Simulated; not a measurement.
# Two self-consistent states of GdN, rocksalt type

An SCF can end in more than one state. Here GdN, rocksalt type, a borrowed structure type, volume estimated, is run from each state found earlier: which lies lowest, and what else changes?

All numbers below are computed with an electronic-structure code (DFT, PBE, with U_eff = 7.04 eV on Gd f, plane waves, PAW).

### Step 1. The structure

It takes space group Fm-3m (No. 225, cubic). Conventional cell: a = 4.955 Å, b = 4.955 Å, c = 4.955 Å, α = 90.00°, β = 90.00°, γ = 90.00°. Gd (site symmetry m-3m) has 6 N at 2.48 Å as nearest neighbours. Around N (site symmetry m-3m) lie 6 Gd at 2.48 Å.

The coordinates stand in the input below.

The states: A, Gd1 up, Gd2 up (collinear spin); B, Gd1 up, Gd2 down (collinear spin). Each run reads its own saved solution as saved_state.

### Step 2. Run from state A

The input, input.yaml:

```yaml
crystal:
  lattice:
    - [4.95480369, 2.47740184, 2.47740184]
    - [2.47740184, 4.95480369, 2.47740184]
    - [2.47740184, 2.47740184, 4.95480369]
  atoms:
    - { symbol: Gd, position: [0.0, 0.0, 0.0], spin: 7.0 }
    - { symbol: Gd, position: [0.5, 0.5, 0.5], spin: 7.0 }
    - { symbol: "N", position: [0.25, 0.25, 0.25] }
    - { symbol: "N", position: [0.75, 0.75, 0.75] }
kpoints:
  mp_grid: { grid: [6, 6, 6], shift: [0, 0, 0] }
  band_path:
    path:
      - [0.0, 0.0, 0.0]
      - [0.5, 1.0, 0.5]
      - [0.875, 1.25, 0.875]
      - [1.125, 1.125, 0.75]
      - [0.0, 0.0, 0.0]
      - [1.0, 1.0, 1.0]
      - [1.0, 1.25, 0.75]
      - [0.5, 1.0, 0.5]
    npoints: 8
magnetization:
  spin_polarized: true
scf:
  occupations: { method: gaussian, width: 0.0346 }
  lower_state_search: "off"
  max_iter: 200
hamiltonian:
  pseudopotentials: { kind: paw }
  xc: pbe
  hubbard:
    sites: [{ species: Gd, l: f, u_eff: 7.04 }]
    projectors: all-electron-ortho-atomic
basis:
  ecutwfc: 420
  fft_grid_basis: typed
output:
  forces: true
  stress: true
  eigenvalues: true
  bader: true
  populations: true
  elf: true
  write_potential: true
  volumetric_format: npy
  dos:
    e_range: [-12, 8]
    de: 0.05
    projected: { site_lists: { Gd: [Gd], "N": ["N"] } }
checkpoint:
  read: saved_state
```

Output (excerpt; [...] marks lines left out):

```text
Warning: checkpoint.read: basis.xc_grid differs: saved 1, current 2 (points along each axis for each point of the dense box; where the key is left out runs that use forces, runs that use the stress, dielectric runs by a finite field, finite-displacement phonons, runs of [...]
Warning: RAYON_NUM_THREADS=1 ignored (pool sized by the plan → 1); use --threads N
Gd: projections on atomic orbitals take those of the free atom [Kr 4d10] 4f7 5s2 5p6 5d1 6s2, of charge +0.00 (hamiltonian.pseudopotentials.projection_atoms); the dataset's partial waves leave at most 2.5e-4 of an orbital's norm unspanned inside its sphere
N: projections on atomic orbitals take those of the free atom [He] 2s2 2p3, of charge +0.00 (hamiltonian.pseudopotentials.projection_atoms); the dataset's partial waves leave at most 9.3e-9 of an orbital's norm unspanned inside its sphere
[...]
Pseudopotentials: kind: paw
Pseudopotential: Gd, paw, valence charge 18, recommended cutoff 420 eV (normal), Gd.paw
Pseudopotential: N, paw, valence charge 5, recommended cutoff 420 eV (normal), N.paw
Functional definition: PBE
[...]
Crystal: 4 atoms, lattice volume = 60.820 Å³
Basis set: ecut = 420 eV, 1189 PW (Γ), exchange–correlation on 90×90×90 points (8 copies of the dense FFT grid, shifted against one another)
Bands: 36, of which v1, the nominal top of the filled ones, is band 23 counted from 1 (22 counted from 0)
Symmetry: 24 space group operations
Space group: Fm-3m (ITA 225), of the structure as read, at distance tolerance 3.9e-5 Å
[...]
NSCF: frozen V_eff on 57 k-points
SCF converged after 7 iterations
Magnetization: 14.0000 μB (30.0000 up, 16.0000 down)
Absolute magnetization: 14.5704 μB (∫|ρ↑−ρ↓|, with the PAW one-centre terms)
Spin contamination: 0.0537 ħ² per cell (⟨S²⟩ above its minimum at these occupations)
Per-site moments (μB) at R_I (Å): [(6.930653287188444, 1.0219282620937498), (6.930653287188444, 1.0219282620937498), (-0.1409503689963833, 1.02192826209375), (-0.14095036899638486, 1.0219282620937498)]
Free energy (F): -19438.172416 eV
[...]
E sigma→0 (E₀):  -19438.172415 eV
Entropy (-TS):   -0.000002 eV (-0.000 meV/atom)
Fermi energy:    14.777198 eV
[...]
--- Forces (eV/Å), atoms counted from 1 ---
  atom   1  Gd    -0.00000000    -0.00000000    -0.00000000
  atom   2  Gd    -0.00000000     0.00000000    -0.00000000
  atom   3  N      0.00000000    -0.00000000    -0.00000000
  atom   4  N      0.00000000     0.00000000     0.00000000
[...]
--- Stress (GPa, compression-positive) ---
        4.872242      -0.061036      -0.061036
       -0.061036       4.872242      -0.061036
       -0.061036      -0.061036       4.872242
  P = ⅓ Tr σ = 4.8722 GPa (48.722 kbar)
--- Band table (eV; the first three rows and the last of 64) ---
[...]
Occupation matrices written to <dir>
--- Löwdin populations: 4 sites ---
  site symbol       q [e]    m [muB]
     0     Gd     17.2931     7.1587
     1     Gd     17.2931     7.1587
     2      N      5.6713    -0.1602
     3      N      5.6713    -0.1602
  spilling = 0.001547 (of n_electrons = 46.000000)
--- Bader charges: 4 sites ---
  site symbol  charge [e]  shift [e]    m [muB]
     0     Gd      1.7702     0.0009     7.0858
     1     Gd      1.7703     0.0009     7.0858
     2      N     -1.7702     0.0009    -0.0858
     3      N     -1.7702     0.0009    -0.0858
  estimated error of the sums over rays = 5.5e-4 e
```

Run time: 39 s. Hardware: 1 thread of an Arm CPU, shared host; peak memory 0.54 GiB.

### Step 3. State A: levels and charges

Counts of states in windows (eV from the Fermi level; tetrahedra), total and projected:

| from | to | total | up | down | Gd d | Gd f | N p |
| --- | --- | --- | --- | --- | --- | --- | --- |
| -7.0 | -6.0 | 14.00 | 14.00 | 0.00 | 0.02 | 13.90 | 0.04 |
| -6.0 | -5.0 | 0.00 | 0.00 | 0.00 | 0.00 | 0.00 | 0.00 |
| -5.0 | -4.0 | 0.01 | 0.01 | 0.00 | 0.01 | 0.00 | 0.01 |
| -4.0 | -3.0 | 1.52 | 0.83 | 0.69 | 0.47 | 0.01 | 0.83 |
| -3.0 | -2.0 | 2.99 | 1.42 | 1.57 | 0.81 | 0.02 | 1.91 |
| -2.0 | -1.0 | 6.14 | 2.94 | 3.20 | 1.51 | 0.06 | 4.26 |
| -1.0 | 0.0 | 1.34 | 0.80 | 0.54 | 0.24 | 0.03 | 1.02 |
| 0.0 | 1.0 | 0.15 | 0.11 | 0.04 | 0.10 | 0.00 | 0.04 |
| 1.0 | 2.0 | 0.73 | 0.42 | 0.31 | 0.55 | 0.02 | 0.14 |
| 2.0 | 3.0 | 1.14 | 0.54 | 0.60 | 0.84 | 0.06 | 0.20 |

Gathered by element (positive charge: electrons given up): Löwdin charges also hold the electrons that the projection spills.

| element | atoms | Bader charge (e) | Bader volume (Å³) | Löwdin charge (e) | Bader moment, size (μB) |
| --- | --- | --- | --- | --- | --- |
| Gd | 2 | +1.77 | 15.3 | +0.71 | 7.09 |
| N | 2 | -1.77 | 15.1 | -0.67 | 0.09 |

Eigenvalues of the corrected shells' occupation matrices:

| atom | shell | spin | eigenvalues |
| --- | --- | --- | --- |
| Gd1 | f | up | 1.00 1.00 1.00 1.00 1.00 1.00 1.00 |
| Gd1 | f | down | 0.00 0.00 0.00 0.00 0.01 0.01 0.01 |
| Gd2 | f | up | 1.00 1.00 1.00 1.00 1.00 1.00 1.00 |
| Gd2 | f | down | 0.00 0.00 0.00 0.00 0.01 0.01 0.01 |

The main site moments: Gd1 up, Gd2 up.

### Step 4. Run from state B

input.yaml, as its differences from that of step 2:

```diff
@@ -7,3 +7,3 @@
     - { symbol: Gd, position: [0.0, 0.0, 0.0], spin: 7.0 }
-    - { symbol: Gd, position: [0.5, 0.5, 0.5], spin: 7.0 }
+    - { symbol: Gd, position: [0.5, 0.5, 0.5], spin: -7.0 }
     - { symbol: "N", position: [0.25, 0.25, 0.25] }
@@ -12,13 +12,2 @@
   mp_grid: { grid: [6, 6, 6], shift: [0, 0, 0] }
-  band_path:
-    path:
-      - [0.0, 0.0, 0.0]
-      - [0.5, 1.0, 0.5]
-      - [0.875, 1.25, 0.875]
-      - [1.125, 1.125, 0.75]
-      - [0.0, 0.0, 0.0]
-      - [1.0, 1.0, 1.0]
-      - [1.0, 1.25, 0.75]
-      - [0.5, 1.0, 0.5]
-    npoints: 8
 magnetization:
```

Output (excerpt; [...] marks lines left out):

```text
Warning: checkpoint.read: basis.xc_grid differs: saved 1, current 2 (points along each axis for each point of the dense box; where the key is left out runs that use forces, runs that use the stress, dielectric runs by a finite field, finite-displacement phonons, runs of [...]
Warning: RAYON_NUM_THREADS=1 ignored (pool sized by the plan → 1); use --threads N
Gd: projections on atomic orbitals take those of the free atom [Kr 4d10] 4f7 5s2 5p6 5d1 6s2, of charge +0.00 (hamiltonian.pseudopotentials.projection_atoms); the dataset's partial waves leave at most 2.5e-4 of an orbital's norm unspanned inside its sphere
N: projections on atomic orbitals take those of the free atom [He] 2s2 2p3, of charge +0.00 (hamiltonian.pseudopotentials.projection_atoms); the dataset's partial waves leave at most 9.3e-9 of an orbital's norm unspanned inside its sphere
[...]
Pseudopotentials: kind: paw
Pseudopotential: Gd, paw, valence charge 18, recommended cutoff 420 eV (normal), Gd.paw
[...]
Fermi energy:    14.646695 eV
[...]
--- Forces (eV/Å), atoms counted from 1 ---
  atom   1  Gd    -0.00000000     0.00000000     0.00000000
  atom   2  Gd    -0.00000000     0.00000000     0.00000000
  atom   3  N      0.00000002     0.00000002     0.00000002
  atom   4  N     -0.00000002    -0.00000002    -0.00000002
[...]
--- Stress (GPa, compression-positive) ---
        5.016359       0.051570       0.051570
        0.051570       5.016359       0.051570
        0.051570       0.051570       5.016359
  P = ⅓ Tr σ = 5.0164 GPa (50.164 kbar)
--- Band table (eV; the first three rows and the last of 64) ---
[...]
Occupation matrices written to <dir>
--- Löwdin populations: 4 sites ---
  site symbol       q [e]    m [muB]
     0     Gd     17.2912     7.0920
     1     Gd     17.2912    -7.0920
     2      N      5.6727     0.0000
     3      N      5.6727     0.0000
  spilling = 0.001566 (of n_electrons = 46.000000)
--- Bader charges: 4 sites ---
  site symbol  charge [e]  shift [e]    m [muB]
     0     Gd      1.7709     0.0009     7.0543
     1     Gd      1.7710     0.0009    -7.0543
     2      N     -1.7709     0.0009     0.0000
     3      N     -1.7709     0.0009     0.0000
  estimated error of the sums over rays = 5.5e-4 e
```

It took 33 s on 1 thread of an Arm CPU, shared host; peak memory 0.54 GiB.

### Step 5. State B: levels and charges

Counts of states in windows (eV from the Fermi level; tetrahedra), total and projected:

| from | to | total | up | down | Gd d | Gd f | N p |
| --- | --- | --- | --- | --- | --- | --- | --- |
| -7.0 | -6.0 | 13.99 | 7.00 | 7.00 | 0.02 | 13.89 | 0.04 |
| -6.0 | -5.0 | 0.00 | 0.00 | 0.00 | 0.00 | 0.00 | 0.00 |
| -5.0 | -4.0 | 0.00 | 0.00 | 0.00 | 0.00 | 0.00 | 0.00 |
| -4.0 | -3.0 | 1.18 | 0.59 | 0.59 | 0.38 | 0.01 | 0.64 |
| -3.0 | -2.0 | 2.97 | 1.48 | 1.48 | 0.81 | 0.02 | 1.86 |
| -2.0 | -1.0 | 5.72 | 2.86 | 2.86 | 1.44 | 0.05 | 3.93 |
| -1.0 | 0.0 | 2.13 | 1.06 | 1.06 | 0.40 | 0.05 | 1.61 |
| 0.0 | 1.0 | 0.12 | 0.06 | 0.06 | 0.09 | 0.00 | 0.02 |
| 1.0 | 2.0 | 0.67 | 0.34 | 0.34 | 0.51 | 0.02 | 0.13 |
| 2.0 | 3.0 | 1.18 | 0.59 | 0.59 | 0.88 | 0.06 | 0.20 |
| 3.0 | 4.0 | 1.78 | 0.89 | 0.89 | 1.26 | 0.16 | 0.27 |
| 4.0 | 5.0 | 1.96 | 0.98 | 0.98 | 1.10 | 0.49 | 0.21 |

Gathered by element (positive charge: electrons given up): Löwdin charges also hold the electrons that the projection spills.

| element | atoms | Bader charge (e) | Bader volume (Å³) | Löwdin charge (e) | Bader moment, size (μB) |
| --- | --- | --- | --- | --- | --- |
| Gd | 2 | +1.77 | 15.3 | +0.71 | 7.05 |
| N | 2 | -1.77 | 15.1 | -0.67 | 0.00 |

Eigenvalues of the corrected shells' occupation matrices:

| atom | shell | spin | eigenvalues |
| --- | --- | --- | --- |
| Gd1 | f | up | 1.00 1.00 1.00 1.00 1.00 1.00 1.00 |
| Gd1 | f | down | 0.00 0.00 0.00 0.00 0.01 0.01 0.01 |
| Gd2 | f | up | 0.00 0.00 0.00 0.00 0.01 0.01 0.01 |
| Gd2 | f | down | 1.00 1.00 1.00 1.00 1.00 1.00 1.00 |

The main site moments: Gd1 up, Gd2 down.

### Step 6. Comparison

| state | free energy (meV/atom) | largest site moment (μB) | size of the net moment (μB/cell) | gap (eV) | pressure (GPa) | largest force (eV/Å) | SCF cycles |
| --- | --- | --- | --- | --- | --- | --- | --- |
| A | 0.0 | 6.93 | 14.00 | half-metal | 4.9 | 0.00 | 7 |
| B | 5.6 | 6.92 | 0.00 | semimetal | 5.0 | 0.00 | 7 |

State A wins by 5.6 meV per atom over B. They differ in kind: A is a half-metal, B is a semimetal. On this mesh and smearing a half-metal can't be told from a magnetic semiconductor with a tiny gap. Every run converged, so convergence alone does not show that a state is the lowest.

Caveats: the k mesh is coarse for a cell without a gap.
